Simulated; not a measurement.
## LaS, relaxed from a wurtzite start to space group P6_3/mmc (read at 0.02 Å)

Computed with an electronic-structure code (plane waves, PAW, 420 eV cutoff): PBE, scalar-relativistic, no spin polarisation, 10×10×6 k-mesh, Gaussian smearing of 0.05 eV. The datasets are the program's generated set soft_2.

```
La S
1.0
     4.94638    0.00000    0.00000
    -2.47319    4.28369    0.00000
     0.00000    0.00000    5.83859
La S
2 2
Cartesian
  2.4732 1.4279 0.3655
  0.0000 2.8558 3.2848
  2.4732 1.4279 3.2848
  0.0000 2.8558 0.3655
```

The start was a prototype's sites filled with these elements. The Crystallography Open Database lists the compound in space group Fm-3m (rock salt), so this is a trial structure.

Cell and atoms are those of this level's equilibrium.

The cell has space group P6_3/mmc (read at 0.01 Å). In it the stress is 0.00, 0.00, -0.01, 0.00, 0.00, 0.00 GPa and the largest force component 0.000 eV/Å. Each change below starts from this cell, without further relaxation. Stress is in GPa, positive in compression, in the order xx, yy, zz, yz, xz, xy; energies are counted from the cell above and are free energies with the smearing's entropy, which match forces and stress in a metal.

**Question.** What happens when atom 2 (La) is moved by 0.05 Å along z?

**Answer.** The energy changes by 8.8 meV per cell, and the force on it along the shift is -0.351 eV/Å (−F/u = 7.03 eV/Å²). Stress: 0.01, 0.01, 0.09, 0.00, 0.00, 0.00.
```
atom  Fx (eV/Å)     Fy      Fz
 La1      0.000  0.000   0.035
 La2      0.000  0.000  -0.351
  S3      0.000  0.000   0.061
  S4      0.000  0.000   0.256
```
In a harmonic crystal the energy would rise by −½F·u = ½ × 7.03 × 0.05² eV = 8.8 meV, which matches.

**Question.** One atom was moved along a Cartesian axis, and these forces appeared. Which atom, and about how far?
| atom | Fx (eV/Å) | Fy | Fz |
| --- | --- | --- | --- |
| La1 | -0.113 | -0.002 | 0.000 |
| La2 | 0.004 | 0.000 | 0.000 |
| S3 | 0.015 | 0.000 | 0.000 |
| S4 | 0.094 | 0.001 | 0.000 |

**Answer.** Atom 1 (La) is moved by 0.02 Å along x; the energy changes by 1.1 meV per cell.

**Question.** What stress follows from an engineering strain of -1 % in xx, atoms carried along?

**Answer.** 1.05, 0.43, 0.25, 0.00, 0.00, 0.00 GPa; the energy changes by 4.0 meV per cell.
| atom | Fx (eV/Å) | Fy | Fz |
| --- | --- | --- | --- |
| La1 | 0.000 | -0.072 | 0.000 |
| La2 | 0.000 | 0.072 | 0.000 |
| S3 | 0.000 | -0.065 | 0.000 |
| S4 | 0.000 | 0.065 | 0.000 |
The change of the stress over the strain gives a clamped-atom stiffness of about 105 GPa for this component, a secant value that lies under the elastic constant in tension and over it in compression, by several per cent for each per cent of strain.
In a harmonic crystal the energy would rise by V(½Cε² − σ₀ε), with σ₀ the stress of the unstrained cell, = 4.0 meV, which matches.

**Question.** A single strain component, atoms carried along, gave the stress 0.00, 0.00, 0.00, 0.00, -0.34, 0.00. Which component, and about how large?

**Answer.** An engineering strain of 2 % in xz; the energy changes by 2.6 meV per cell.

**Question.** All atoms and the cell are disturbed at random:
```xyz
4
Lattice="5.0091 0.0023 -0.0132 -2.5025 4.3179 -0.0062 -0.0156 -0.0175 5.7610" Properties=species:S:1:pos:R:3 pbc="T T T"
La    2.5560    1.4354    0.3878
La    0.3464    2.9702    3.0318
S     2.1165    1.2026    3.1202
S    -0.0252    3.0105    0.6250
```
Give the energy change, the stress and the forces.

**Answer.** 1926.3 meV per cell; stress 2.83, 9.67, 10.63, -0.19, 1.53, -6.26 GPa.
| atom | Fx (eV/Å) | Fy | Fz |
| --- | --- | --- | --- |
| La1 | -0.370 | 0.413 | -0.737 |
| La2 | -1.864 | 0.462 | 4.005 |
| S3 | 2.263 | -0.246 | 0.751 |
| S4 | -0.028 | -0.629 | -4.020 |

**Question.** All atoms and the cell are disturbed at random:
```xyz
4
Lattice="4.9453 -0.0179 -0.0122 -2.4881 4.2947 -0.0047 -0.0144 -0.0147 5.8457" Properties=species:S:1:pos:R:3 pbc="T T T"
La    2.3950    1.6667    0.3752
La   -0.2316    2.4873    3.2994
S     2.5028    1.5713    3.2982
S     0.2301    2.8098    0.3028
```
Give the energy change, the stress and the forces.

**Answer.** 1623.2 meV per cell; stress 18.11, -0.45, 1.19, 0.04, 0.38, 0.26 GPa.
| atom | Fx (eV/Å) | Fy | Fz |
| --- | --- | --- | --- |
| La1 | 2.615 | -1.830 | -0.006 |
| La2 | 4.069 | 2.367 | -0.294 |
| S3 | -3.577 | -2.153 | 0.004 |
| S4 | -3.106 | 1.615 | 0.295 |

These numbers lack spin–orbit coupling.

Cost: 7 timed runs behind this (PBE single point; inputs of 4 atoms) took 13 to 61 s of wall time each (median 32 s), on 2 threads of Arm Neoverse V1. Launch command: `dft run input.yaml --threads 2 --pin off --max-ram 2662MiB --backend cpu --events-out ev --progress --plain --runs-dir out`. The hosts were shared, and the program was a development build.
